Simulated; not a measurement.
Level of theory: DFT PBE, scalar-relativistic, plane waves, PAW. All cells share a 420 eV cutoff and Γ-centred k meshes spaced at most about 0.3 Å⁻¹ (about 0.25 or finer for metals, 2π included). No spin polarisation.

All energies are static (0 K, no zero-point motion).

Compare these two cells of Ta₇Ti, each relaxed at this level.

A.

```
CELL_PARAMETERS angstrom
1.65952 -2.33566 0.00000
1.65952 2.33566 0.00000
0.00000 0.00000 18.71164
ATOMIC_POSITIONS crystal
Ti 0.00000 0.00000 0.00000
Ta 0.50000 0.50000 0.87624
Ta 0.00000 0.00000 0.75132
Ta 0.50000 0.50000 0.37453
Ta 0.00000 0.00000 0.50000
Ta 0.50000 0.50000 0.62547
Ta 0.50000 0.50000 0.12376
Ta 0.00000 0.00000 0.24868
```

B.

```
CELL_PARAMETERS angstrom
3.31476 0.00000 0.00000
0.00000 3.31476 0.00000
0.00000 0.00000 13.21492
ATOMIC_POSITIONS crystal
Ti 0.00000 0.00000 0.00000
Ta 0.50000 0.50000 0.87578
Ta 0.00000 0.00000 0.75257
Ta 0.50000 0.50000 0.62632
Ta 0.00000 0.00000 0.50000
Ta 0.50000 0.50000 0.12422
Ta 0.00000 0.00000 0.24743
Ta 0.50000 0.50000 0.37368
```

Question: Which arrangement of the elements on these sites is preferred, and by what margin?

Answer: A is lower, by 9 meV/atom. The two share one framework of sites and differ in which element sits where. A has Ti and Ta ordered on bcc sites, space group Cmmm (No. 65), 18.1 Å³/atom and no gap on its mesh; B has Ti and Ta ordered on bcc sites, space group P4/mmm (No. 123), 18.2 Å³/atom and no gap. Counting all near atoms (those within 1.25 times the shortest distance at each site; a plus sign parts nearer from farther groups), A and B both have Ta 8+6, Ti 8+6. In A, Ti has 4 Ta at 2.85 Å, 4 Ti at 2.87 Å, 4 Ta at 3.29 Å and 2 Ti at 3.32 Å; Ta on a site of symmetry mm2 has 2 Ti at 2.85 Å, 6 Ta at 2.87 Å, 2 Ti at 3.29 Å and 4 Ta at 3.30–3.32 Å; Ta on a second site of symmetry mm2 is surrounded by 8 Ta at 2.87–2.88 Å and 6 Ta at 3.30–3.32 Å; 2 more sites not described. In B, around Ti lie 8 Ta at 2.86 Å, 2 Ta at 3.27 Å and 4 Ti at 3.31 Å; Ta on a site of symmetry 4mm is surrounded by 4 Ta at 2.85 Å, 4 Ti at 2.86 Å and 6 Ta at 3.28–3.31 Å; around Ta on a second site of symmetry 4mm lie 8 Ta at 2.85–2.88 Å, 1 Ti at 3.27 Å and 5 Ta at 3.31–3.34 Å; 2 more sites not described. Both come from invented guesses.

The k mesh leaves some 4 meV/atom of noise in the energy of each metallic cell. These runs have no spin–orbit coupling, which can matter for Ta. Cells relaxed within their symmetry can be saddle points.
